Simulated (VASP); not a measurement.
# Ga (P6_3/mmc) in VASP: further runs, part 2 of 2

VASP 6.6.1.

### 3 Single point, PBE

This run uses another cell than the first one, of 18.88 Å³/atom, 0.884 times its volume.

INCAR

```
ALGO = Normal
EDIFF = 1E-6
ENCUT = 520
GGA = PE
ISIF = 2
ISMEAR = 0
LASPH = T
LCHARG = F
LREAL = F
LWAVE = F
NBANDS = 34
NELM = 100
PREC = Accurate
SIGMA = 0.1
```

KPOINTS

```
k-points
0
Gamma
  6 6 2
```

POSCAR

```
Ga
1.0
    2.9475368916      0.0000000000      0.0000000000
   -1.4737684458      2.5526418267      0.0000000000
    0.0000000000      0.0000000000     10.0359529628
Ga
4
Direct
    0.3333333333      0.6666666667      0.1157888823
    0.6666666667      0.3333333333      0.6157888823
    0.3333333333      0.6666666667      0.3842111177
    0.6666666667      0.3333333333      0.8842111177
```

Potentials or basis: VASP PAW PBE potentials, release 64 (Ga_d).

Started as:

```
$ cat potpaw_PBE.64/Ga_d/POTCAR > POTCAR
$ mpirun -np 1 vasp_std > vasp.out
```

Wall time 24 s (1 thread of Intel Xeon Platinum 8488C (Sapphire Rapids), shared host); peak memory 0.2 GiB.

Results (log left out):

* Free energy: -11.6824 eV
* Pressure: 0.1 GPa
* Largest force: 0.007 eV/Å
* Band gap on the k mesh: none (metal or under the smearing width)

Forces in eV/Å, atoms in the order of the input:
```
Ga   0.000  0.000  0.007
Ga   0.000  0.000  0.007
Ga   0.000  0.000 -0.007
Ga   0.000  0.000 -0.007
```

Levels at points of the mesh, in eV from the Fermi level:
```csv
k point,band 24,band 25,band 26,band 27,band 28,band 29
"(0.00, 0.00, 0.00)",-5.33,-4.07,2.58,3.43,10.08,10.08
"(0.50, 0.00, 0.00)",-3.58,-3.36,-2.65,0.26,0.36,1.12
"(0.00, 0.00, 0.50)",-7.47,-1.17,-1.17,7.78,7.78,10.40
"(0.50, 0.00, 0.50)",-4.31,-2.08,-2.08,-1.05,-1.05,3.71
```

Caveat: the k mesh is coarse (spacing up to 0.41 Å⁻¹), so the values aren't converged.

### 4 Single point, PBE

This run uses another cell than the first one: it holds 2 atoms, not 4.

INCAR

```
PREC     = Accurate       # precision mode
ENCUT    = 520            # plane-wave cutoff, eV
EDIFF    = 1E-6           # SCF threshold, eV
ISMEAR   = 0              # smearing method
SIGMA    = 0.1            # smearing width, eV
LREAL    = False          # projectors in reciprocal space
LASPH    = True           # aspherical terms in the spheres
NELM     = 100            # most SCF steps
ALGO     = Normal         # electronic algorithm
ISIF     = 2              # what is computed and relaxed
LWAVE    = False          # write WAVECAR
LCHARG   = True           # write CHGCAR
GGA      = PE             # functional
LELF     = True           # ELF
LVHAR    = True         
NBANDS   = 20             # bands
```

KPOINTS

```
Automatic mesh
0
Gamma
  8 8 8
```

POSCAR

```
Ga
1.0
   -2.6227727544      2.6227727544      1.4307709525
    2.6227727544     -2.6227727544      1.4307709525
    2.6227727544      2.6227727544     -1.4307709525
Ga
2
Direct
    0.0000000000      0.0000000000      0.0000000000
    0.7500000000      0.2500000000      0.5000000000
```

Started as:

```
$ cat potpaw_PBE.64/Ga_d/POTCAR > POTCAR
$ mpirun -np 1 vasp_std > vasp.out
```

It took 36 s on 1 thread of Intel Xeon Platinum 8488C (Sapphire Rapids), shared host; peak memory 0.18 GiB.

It converged, with:

```
Free energy            : -5.6997 eV
Pressure               : -0.3 GPa
Band gap on the k mesh : none (metal or under the smearing width)
```

Stress tensor (GPa, compression positive):
```
 1.33  0.00  0.00
 0.00  1.33  0.00
 0.00  0.00 -3.59
```

Levels at points of the mesh, in eV from the Fermi level:
```csv
k point,band 10,band 11,band 12,band 13,band 14,band 15,band 16,band 17
"(0.00, 0.00, 0.00)",-14.59,-10.77,-0.75,-0.32,-0.32,4.45,9.81,9.81
"(0.50, 0.00, 0.00)",-14.66,-5.20,-4.21,0.05,0.12,0.65,3.92,5.73
"(0.50, 0.50, 0.00)",-14.73,-8.02,-8.02,2.72,2.72,4.12,4.12,9.47
"(0.50, 0.50, 0.50)",-14.79,-5.92,-5.92,-4.13,-4.13,8.02,8.02,13.68
```

### 5 Single point, PBE

This run uses another cell than the first one: it holds 3 atoms, not 4.

INCAR

```
PREC = Accurate ; ENCUT = 520
EDIFF = 1E-7 ; ISMEAR = 0
SIGMA = 0.1 ; LREAL = F
LASPH = T ; NELM = 100
ALGO = Normal ; ISIF = 2
LWAVE = F ; LCHARG = T
GGA = PE ; LELF = T
LVHAR = T ; NBANDS = 26
```

KPOINTS

```
Automatic mesh
0
Gamma
  6 6 6
```

POSCAR

```
Ga
1.0
    5.0119312364      0.0000000000      0.0000000000
   -2.5059656182      4.3404597727      0.0000000000
    0.0000000000      0.0000000000      3.0725317580
Ga
3
Direct
    0.0000000000      0.0000000000      0.0000000000
    0.3333333333      0.6666666667      0.5000000000
    0.6666666667      0.3333333333      0.5000000000
```

Potentials or basis: VASP PAW PBE potentials, release 64 (Ga_d).

Started as:

```
$ cat potpaw_PBE.64/Ga_d/POTCAR > POTCAR
$ mpirun -np 1 vasp_std > vasp.out
```

OUTCAR:

```text
PREC = Accurate
   ENCUT = 520
   EDIFF = 1E-7
   ISMEAR = 0
   LREAL = F
   LASPH = T
   NELM = 100
   ISIF = 2
   GGA = PE

 ion  position               nearest neighbor table
   1  0.000  0.000  0.000-
   2  0.333  0.667  0.500-   3 2.89   3 2.89   3 2.89
   3  0.667  0.333  0.500-   2 2.89   2 2.89   2 2.89

  LATTYP: Found a hexagonal cell.
 ALAT       =     5.0119312364
[... 890 lines left out ...]

------------------------ aborting loop because EDIFF is reached ----------------------------------------

  FORCE on cell =-STRESS in cart. coord.  units (eV):
  Direction    XX          YY          ZZ          XY          YZ          ZX
  --------------------------------------------------------------------------------------
  -------------------------------------------------------------------------------------
  Total       -1.8519504     -1.8519504     -2.4043077      0.0000000      0.0000000      0.0000000
  in kB      -44.3917949    -44.3917949    -57.6319618      0.0000000      0.0000000      0.0000000
  external PRESSURE =     -48.8051839 kB  Pullay stress =       0.0000000 kB

 VOLUME and BASIS-vectors are now :
 -----------------------------------------------------------------------------
  energy-cutoff  :      520.00
  volume of cell :       66.84
      direct lattice vectors                 reciprocal lattice vectors
     5.011931236  0.000000000  0.000000000     0.199523887  0.115195170  0.000000000
    -2.505965618  4.340459773  0.000000000     0.000000000  0.230390339  0.000000000
     0.000000000  0.000000000  3.072531758     0.000000000  0.000000000  0.325464496

 POSITION                                       TOTAL-FORCE (eV/Angst)
 -----------------------------------------------------------------------------------
      0.00000      0.00000      0.00000        -0.000000      0.000000      0.000000
     -0.00000      2.89364      1.53627         0.000000      0.000000     -0.000000
      2.50597      1.44682      1.53627        -0.000000     -0.000000      0.000000
 -----------------------------------------------------------------------------------
    total drift:                               -0.000000      0.000000      0.000000

  FREE ENERGIE OF THE ION-ELECTRON SYSTEM (eV)
  ---------------------------------------------------
  free  energy   TOTEN  =        -8.5079736585 eV

  energy  without entropy=       -8.5022078342  energy(sigma->0) =       -8.50509075
```

OSZICAR:

```text
N       E                     dE             d eps       ncg     rms          rms(c)
DAV:   1     0.221833117662E+03    0.22183E+03   -0.19745E+04  1496   0.264E+03
DAV:   2     0.146795096548E+02   -0.20715E+03   -0.20378E+03  1528   0.446E+02
DAV:   3    -0.803096426080E+01   -0.22710E+02   -0.22505E+02  1720   0.125E+02
DAV:   4    -0.856084703489E+01   -0.52988E+00   -0.52920E+00  1688   0.209E+01
DAV:   5    -0.857029091042E+01   -0.94439E-02   -0.94422E-02  1798   0.294E+00    0.118E+00
DAV:   6    -0.852111125710E+01    0.49180E-01   -0.99696E-02  1960   0.406E+00    0.628E-01
DAV:   7    -0.850898364238E+01    0.12128E-01   -0.25299E-02  2044   0.170E+00    0.171E-01
DAV:   8    -0.850794587700E+01    0.10378E-02   -0.32488E-03  1632   0.743E-01    0.201E-02
DAV:   9    -0.850796334092E+01   -0.17464E-04   -0.16397E-04  2020   0.291E-01    0.115E-02
DAV:  10    -0.850797289090E+01   -0.95500E-05   -0.31155E-05  1838   0.598E-02    0.247E-03
DAV:  11    -0.850797345477E+01   -0.56387E-06   -0.12334E-06  2042   0.328E-02    0.891E-04
DAV:  12    -0.850797368884E+01   -0.23408E-06   -0.34023E-07  1344   0.105E-02    0.230E-04
DAV:  13    -0.850797365846E+01    0.30381E-07   -0.11978E-07   974   0.842E-03
   1 F= -.85079737E+01 E0= -.85050907E+01  d E =-.576582E-02
```

stdout:

```text
POSCAR found type information on POSCAR Ga
 POSCAR found :  1 types and       3 ions
 scaLAPACK will be used
 LDA part: xc-table for (Slater+PW92), standard interpolation
 POSCAR, INCAR and KPOINTS ok, starting setup
 FFT: planning ... GRIDC
 FFT: planning ... GRID_SOFT
 FFT: planning ... GRID
 WAVECAR not read
 entering main loop
```

Wall time 36 s (1 thread of Intel Xeon Platinum 8488C (Sapphire Rapids), shared host); peak memory 0.19 GiB.

What came out:

- Free energy: -8.5080 eV
- Pressure: -4.9 GPa
- Band gap on the k mesh: none (metal or under the smearing width)

Levels at points of the mesh, in eV from the Fermi level:
| k point | band 17 | band 18 | band 19 | band 20 | band 21 | band 22 |
| --- | --- | --- | --- | --- | --- | --- |
| (0.00, 0.00, 0.00) | -3.10 | -2.92 | -0.85 | -0.85 | -0.66 | -0.66 |
| (0.50, 0.00, 0.00) | -7.71 | -4.30 | -2.91 | 3.61 | 3.79 | 5.06 |
| (0.00, 0.00, 0.50) | -5.15 | 0.24 | 1.07 | 1.37 | 1.52 | 1.52 |
| (0.50, 0.00, 0.50) | -3.96 | -3.70 | -2.50 | -0.37 | 0.35 | 0.37 |

### 6 Overview

```csv
cell,k mesh,mesh quality,gap on the mesh (eV),pressure (GPa),largest force (eV/Å)
"P6_3/mmc, 21.35 Å³/atom",6 × 6 × 2,coarse,none,71.3,39.39
"P6_3/mmc, 18.88 Å³/atom",6 × 6 × 2,coarse,none,0.1,0.01
"I4_1/amd, 19.68 Å³/atom",8 × 8 × 8,not flagged,none,-0.3,-
"P6/mmm, 22.28 Å³/atom",6 × 6 × 6,not flagged,none,-4.9,-
```

Alike in all rows: task single point; level PBE; potentials or basis VASP PAW PBE potentials, release 64 (Ga_d); no spin polarisation; cutoff (eV) 520; smearing gaussian 0.1 eV.

Caveats: some runs use coarse meshes; the pressure on the cell as given is tens of GPa (some runs); forces of over 1 eV/Å show positions far from the minimum, so gaps and moduli don't describe the material at rest (some runs).

Absolute energies hang on the potentials; compare differences alone.
